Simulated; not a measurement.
# Nb4Al2F: competing structures

All numbers below come from DFT PBE, scalar-relativistic, plane waves, PAW. All cells share a 420 eV cutoff and Γ-centred k meshes spaced at most about 0.3 Å⁻¹ (about 0.25 or finer for metals, 2π included). No spin polarisation.

Formation energies are uncorrected and refer to the elements' standard structures at the same level (F₂ as a molecule).

All energies are static (0 K, no zero-point motion). Larger cells and other orderings weren't all tried, so the list isn't exhaustive. A magnetic state wasn't ruled out in cells without spin, among them Fmmm, P-3m1 at 16.3 Å³/atom, C222, P2/m, P-4m2.

Invented guesses were relaxed alike, and ends that match in structure were merged. ΔE counts from the first row. Coordination counts Al or Nb atoms around F (for each partner element, those within 1.25 times its shortest distance or 1.15 times the sum of covalent radii, where it is the nearest in units of that sum or under 1.3; a plus sign parts groups by distance over the sum of covalent radii). The ends were matched against large subsets of the Crystallography Open Database and the Materials Project, so a missing match doesn't prove that a structure is unreported.

| # | reached from | type and space group | atoms | Å³/atom | coordination | ΔE (meV/atom) | gap on mesh (eV) | in databases |
| --- | --- | --- | --- | --- | --- | --- | --- | --- |
| 1 | a relaxed cell, shaken at random and relaxed again | Fmmm (No. 69) | 7 | 16.7 | F 2 | 0 | 0.00 | no match |
| 2 | a cell proposed by chemical analogy | P-3m1 (No. 164) | 7 | 16.3 | F 6 | 145 | 0.00 | no match |
| 3 | a relaxed cell, shaken at random and relaxed again | C222 (No. 21) | 7 | 16.9 | F 4 | 208 | 0.00 | no match |
| 4 | a cell proposed by chemical analogy | P-3m1 (No. 164) | 7 | 16.3 | F 6 | 225 | 0.00 | no match |
| 5 | LiNi2O4 type (P2/m) | P2/m (No. 10) | 7 | 16.6 | F 2+4 | 236 | 0.00 | no match |
| 6 | Nd2CoSb4 type (P-4m2) | P-4m2 (No. 115) | 7 | 16.6 | F 4 | 255 | 0.00 | no match |

The lowest: Space group Fmmm (No. 69), orthorhombic, a = 3.595 Å, b = 4.244 Å, c = 30.604 Å. Al has 4 Al at 2.78 Å, 4 Nb at 2.80–2.83 Å and 4 Nb at 3.02–3.04 Å; Nb on its first site is surrounded by 1 F at 2.09 Å, 4 Nb at 2.78 Å, 2 Al at 2.80 Å, 2 Al at 3.02 Å, 4 F at 3.48 Å and 2 Nb at 3.60 Å; Nb on its second site is surrounded by 4 Nb at 2.78 Å, 2 Al at 2.83 Å, 2 Nb at 3.04 Å, 2 Al at 3.04 Å, 2 Nb at 3.25 Å and 2 Nb at 3.60 Å; around F lie 2 Nb at 2.09 Å. Its energy over the elements is −0.51 eV/atom. Whether it is stable depends on the other phases of the system, which aren't compared here. An observed structure of this formula, if there is one, may be missing.

```cif
data_structure
_symmetry_space_group_name_H-M 'Fmmm'
_symmetry_Int_Tables_number 69
_cell_length_a 3.5953
_cell_length_b 4.2443
_cell_length_c 30.6037
_cell_angle_alpha 90.000
_cell_angle_beta 90.000
_cell_angle_gamma 90.000
_cell_volume 467.00
loop_
_atom_site_label
_atom_site_type_symbol
_atom_site_symmetry_multiplicity
_atom_site_Wyckoff_symbol
_atom_site_fract_x
_atom_site_fract_y
_atom_site_fract_z
_atom_site_occupancy
Al1 Al 8 i 0.50000 0.00000 0.13857 1
Nb1 Nb 8 i 0.00000 0.00000 0.06824 1
Nb2 Nb 8 i 0.50000 0.00000 0.29012 1
F1 F 4 a 0.00000 0.00000 0.00000 1
```

The second: Space group P-3m1 (No. 164), trigonal, a = 2.897 Å, c = 15.680 Å. Around Al lie 6 Nb at 2.83–2.88 Å and 6 Al at 2.90 Å; around Nb on its first site lie 3 F at 2.55 Å, 3 Al at 2.83 Å and 6 Nb at 2.90 Å; around Nb on its second site lie 3 Al at 2.88 Å, 6 Nb at 2.90 Å and 3 Nb at 3.08 Å; F is surrounded by 6 Nb at 2.55 Å and 6 F at 2.90 Å. Counting Al or Nb atoms around F, the first has F 2 and the second has F 6. Cells relaxed within their symmetry can be saddle points. Some candidate types were left out of the draw beforehand, so a known form may be missing.
